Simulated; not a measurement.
## MgCd3 on several prototypes: a ranking of structure types by relaxed energy

Program: an electronic-structure code through its Python package.

`prototypes.py`
```python
import csv
import logging
import sys
import warnings

import dft
import numpy as np
import spglib

logging.basicConfig(stream=sys.stdout, format='%(name)s: %(message)s')
log = logging.getLogger('dft_job')
log.setLevel(logging.INFO)


def fe3al(a_site, b_site, a):
    return (
        dft.Lattice.fcc(a)
        .space_group(225)
        .atom(a_site, (0, 0, 0))
        .atom(b_site, (0.5, 0.5, 0.5))
        .atom(b_site, (0.25, 0.25, 0.25))
        .primitive()
    )


def cu3au(A, B, a):
    return (
        dft.Lattice.cubic(a)
        .space_group(221)
        .atom(A, (0, 0, 0))
        .atom(B, (0, 0.5, 0.5))
    )


def reo3(a_site, b_site, a):
    return (
        dft.Lattice.cubic(a)
        .space_group(221)
        .atom(a_site, (0, 0, 0))
        .atom(b_site, (0.5, 0, 0))
    )


def run_phase(name, crystal):
    calc = (
        crystal.calculation()
        .functional('lda')
        .accuracy('low')
        .basis(460)
        .kpoints(spacing=0.3)
        .occupations('cold', width=0.1)
        .stress()
        .band_table()
    )
    calc = calc.relax(force_tolerance=0.01, cell=True)
    return calc.run(threads=1, pin='off')


def pressure_gpa(outcome):
    return float(np.trace(outcome.report['stress_gpa']) / 3)


def space_group(outcome):
    sites = outcome.report['lattice']['sites']
    kinds = sorted({site['symbol'] for site in sites})
    cell = (outcome.lattice.cell_ang, [site['position_frac'] for site in sites], [kinds.index(site['symbol']) for site in sites])
    return spglib.get_spacegroup(cell, symprec=0.01)

warnings.simplefilter('ignore', dft.DeckWarning)

phases = {}
phases['Fe3Al'] = fe3al('Mg', 'Cd', 7.08)
phases['Cu3Au'] = cu3au('Mg', 'Cd', 4.46)
phases['ReO3'] = reo3('Mg', 'Cd', 4.87)

done = {}
for name, crystal in phases.items():
    done[name] = run_phase(name, crystal)
    log.info(f'{name}: {done[name].report["energy_sigma0_ev"]:.4f} eV, {len(done[name].lattice.sites)} atoms')

energy = {name: o.report['energy_sigma0_ev'] / len(o.lattice.sites) for name, o in done.items()}
lowest = min(energy.values())
rows = [(name, len(o.lattice.sites), 1000 * (energy[name] - lowest), pressure_gpa(o), space_group(o)) for name, o in done.items()]
rows.sort(key=lambda row: row[2])
with open('prototypes.csv', 'w', newline='') as handle:
    writer = csv.writer(handle)
    writer.writerow(['phase', 'atoms', 'dE (meV/atom)', 'P (GPa)', 'space group'])
    writer.writerows([round(v, 4) if isinstance(v, float) else v for v in row] for row in rows)
print(open('prototypes.csv').read())
print('order:', ' < '.join(row[0] for row in rows))
```

```console
$ python prototypes.py
dft_job: Fe3Al: -26255.3665 eV, 4 atoms
dft_job: Cu3Au: -26255.5661 eV, 4 atoms
dft_job: ReO3: -26252.4426 eV, 4 atoms
phase,atoms,dE (meV/atom),P (GPa),space group
Cu3Au,4,0.0,-0.0197,Pm-3m (221)
Fe3Al,4,49.8979,0.0329,Fm-3m (225)
ReO3,4,780.8784,0.0295,Pm-3m (221)

order: Cu3Au < Fe3Al < ReO3
```

What to keep in mind:
- These settings explore the input space; cutoff and mesh may be short of convergence.
- For the metals among these phases the mesh is modest: differences between phases can be off by up to 40 meV an atom.
- Pressure is positive in compression.
- The cells are built on prototypes, so most aren't the phase found in nature. Rows bear the name of their start, and a relaxation keeps or raises the symmetry. Differences under about 40 meV an atom lie within the error of mesh and functional.
- Finished in 54 s on 1 thread of Arm Neoverse V1, on a shared host, peak memory 0.47 GiB.

(Lines on the test bed's own set-up are left out of the output.)
